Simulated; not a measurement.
# CoP: convergence with k mesh

The system is CoP.

```xyz
2
Lattice="2.7391 0.0000 0.0000 0.0000 2.7391 0.0000 0.0000 0.0000 2.9604" Properties=species:S:1:pos:R:3 pbc="T T T"
Co    0.0000    0.0000    0.0000
P     1.3696    1.3696    1.4802
```

The cell was built by a generator and needn't be a form met in nature.

- Program: an electronic-structure code
- Task: convergence study
- Functional: r2SCAN
- Potentials or basis: built-in PAW
- Cutoff: 500 eV (not typed: the program's choice for these potentials)
- k mesh: 3 × 3 × 3
- Occupations: gaussian, width 0.1 eV
- Spin: collinear spin, ferromagnetic start
- Starting moments: [2.0, 0.0] μB

These are the settings of the first run; the series varies k mesh, with any setting tied to it.

Hardware: 2 threads of Arm Neoverse V2, with other jobs on the host.

```csv
k mesh,"energy less the tightest run, at zero smearing (meV/atom)",pressure (GPa),absolute moment (μB),gap on the mesh (eV),SCF cycles,CPU time (s),peak memory (GiB)
3 × 3 × 3,-210.57,-5.32,0.00,0.957,27,4.3,0.31
4 × 4 × 4,15.30,7.88,1.63,0.000,15,4.2,0.32
5 × 5 × 4,8.71,-2.19,1.04,0.000,24,5.6,0.32
6 × 6 × 5,-3.02,-1.19,1.02,0.000,20,7,0.33
7 × 7 × 7,2.35,0.65,1.17,0.000,30,12,0.34
9 × 9 × 8,0.78,-0.06,1.19,0.000,19,13,0.38
11 × 11 × 10,0.19,0.48,1.21,0.000,18,21,0.42
13 × 13 × 12,0.47,0.20,1.17,0.000,19,31,0.46
16 × 16 × 15,0.00,0.14,1.19,0.000,19,55,0.56
```

Against the tightest run, the energy stays within 1 meV/atom from 9 × 9 × 8 on; the pressure stays within 0.1 GPa from 13 × 13 × 12 on; the absolute moment stays within 0.02 μB from 13 × 13 × 12 on; the gap on the mesh stays within 0.01 eV from 4 × 4 × 4 on. Meshes of other sizes hit other points, so gaps and Fermi surfaces needn't settle smoothly. The tightest run that finished is the yardstick and may itself not be fully converged.

Caveat, for the tightest run too: the magnetic or orbital state may not be the lowest; a cell with one magnetic atom can't hold antiferromagnetic order, which such compounds often take; the PAW data sets come from PBE, with cores solved anew for the run's functional, which leaves a small shift of forces and pressure.
